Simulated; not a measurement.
Crystal: SnS.

```
Sn S
1.0
     3.66318    0.00000    0.00000
     0.00000    3.66318    0.00000
     0.00000    0.00000    3.66318
Sn S
1 1
Direct
  0.00000 0.00000 0.00000
  0.50000 0.50000 0.50000
```

The cell was built by a generator and needn't be a form met in nature.

* Program: an electronic-structure code
* Task: relaxation of cell and atoms
* Functional: HSE06
* Potentials or basis: built-in PAW
* Cutoff: 420 eV (not typed: the program's choice for these potentials)
* k mesh: 4 × 4 × 4
* Occupations: fermi-dirac, width 0.05 eV
* Spin: no spin polarisation

At the start: volume 24.58 Å³/atom.

Q: How do energy, volume and symmetry change on relaxing?

A: It ends after 5 steps and the volume is 21.96 Å³/atom (-10.7 %); space group Pm-3m (No. 221, to 0.05 Å).

Step by step:
```tsv
step	energy change (eV)	largest force (eV/Å)	volume (Å³)
1	0.0000	0.0000	49.16
2	-0.1040	0.0000	42.59
3	-0.1122	0.0000	44.17
4	-0.1127	0.0000	43.91
5	-0.1116	0.0000	43.91
```

Final structure:
```
Sn S
1.0
     3.52799    0.00000    0.00000
     0.00000    3.52799    0.00000
     0.00000    0.00000    3.52799
Sn S
1 1
Direct
  0.00000 0.00000 0.00000
  0.50000 0.50000 0.50000
```

Caveat: the k mesh is coarse (spacing up to 0.43 Å⁻¹), so the values aren't converged, least of all with exact exchange; the plane-wave basis is chosen anew once the cell has moved, so the energies of steps on either side of that aren't comparable; the PAW data sets come from PBE, with cores solved anew for the run's functional, which leaves a small shift of forces and pressure.

Time and hardware: a run of the HSE06 cell relaxation behind this (2 atoms in its input) took 26 s (wall time) on 2 threads of AMD EPYC 9R45 (Zen 5), with a peak memory of 0.8 GiB. The command was `dft run input.yaml --threads 2 --pin off --max-ram 5632MiB --backend cpu --events-out ev --progress --plain --runs-dir out`. The host was shared, and the program was a development build.
